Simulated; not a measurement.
Computed properties of In₄Sb₃N (ordering on zincblende)

All numbers come from an electronic-structure code. Non-magnetic throughout. Whether this structure exists isn't addressed.

In₄Sb₃N, ordered on the zincblende lattice (Cm) with 8 atoms a cell, relaxed with r2SCAN. N is surrounded by 4 In at 2.17–2.40 Å; Sb is surrounded by 4 In at 2.81–3.00 Å; Sb is surrounded by 4 In at 2.74–2.86 Å; Sb is surrounded by 4 In at 2.77–2.84 Å; In is surrounded by 2 N at 2.40 Å and 2 Sb at 2.84–3.00 Å; In is surrounded by 1 N at 2.20 Å and 3 Sb at 2.86 Å; In is surrounded by 1 N at 2.17 Å and 3 Sb at 2.80–2.81 Å; In is surrounded by 4 Sb at 2.74–2.81 Å.

Space group Cm (No. 8). a = 14.435 Å, b = 4.314 Å, c = 7.634 Å, α = 90.00°, β = 100.39°, γ = 90.00°
```
atom  site  symmetry       x       y       z
   N    2a         m  0.0032  0.0000  0.9984
  Sb    2a         m  0.0002  0.5000  0.4963
  Sb    2a         m  0.2523  0.0000  0.7719
  Sb    2a         m  0.2444  0.5000  0.2237
  In    2a         m  0.0449  0.5000  0.1269
  In    2a         m  0.0517  0.0000  0.7406
  In    2a         m  0.3507  0.5000  0.9497
  In    2a         m  0.3026  0.0000  0.4426
```

Gaps on the r2SCAN cell, each the least over its mesh and the special points:
```json
{"level": "PBE", "k mesh": "6×6×4", "gap (eV)": "none (overlap 0.36)", "kind": "–", "edges": "–", "least direct gap (eV)": "–", "rough cost": "2 core-minutes"}
{"level": "PBE+SOC", "k mesh": "6×6×4", "gap (eV)": "none (overlap 0.17)", "kind": "–", "edges": "–", "least direct gap (eV)": "–", "rough cost": "14 core-minutes"}
{"level": "r2SCAN", "k mesh": "6×6×4", "gap (eV)": "none (overlap 0.35)", "kind": "–", "edges": "–", "least direct gap (eV)": "–", "rough cost": "2.8 core-minutes"}
{"level": "HSE06", "k mesh": "4×4×2", "gap (eV)": "none (overlap 0.19)", "kind": "–", "edges": "–", "least direct gap (eV)": "–", "rough cost": "19 core-minutes"}
```
All runs use a smearing of 0.02 eV.
Wave cutoffs: 420 eV, 500 eV (r2SCAN).
Points off the special ones are mesh points or PBE's searched band edges, reused at the other levels.
Costs come from shared machines and give only the order; PBE's includes the band path. The runs had 4 threads of Arm Neoverse V2, with other jobs on the host.

With HSE06 the bands overlap by 0.19 eV (counted from 1, band 51 peaks at Γ–M₂ (0.70 of the way from Γ) and band 52 bottoms out at C₂–Y₂ (0.80 of the way from C₂)): no gap. (A hybrid can keep a metallic filling that it started from; no other start was tried.) PBE+SOC gives no gap: the lowest nominally empty band dips 0.17 eV below the top of the last filled one (its bottom at C₂–Y₂ (0.80 of the way from C₂), the top at Γ–M₂ (0.70 of the way from Γ)), so the cell is a metal or semimetal at this level.

No level opens a gap.

Only the levels marked +SOC include spin-orbit coupling.

The meshes of the hybrids are coarse, so their gaps aren't converged to the digits shown.
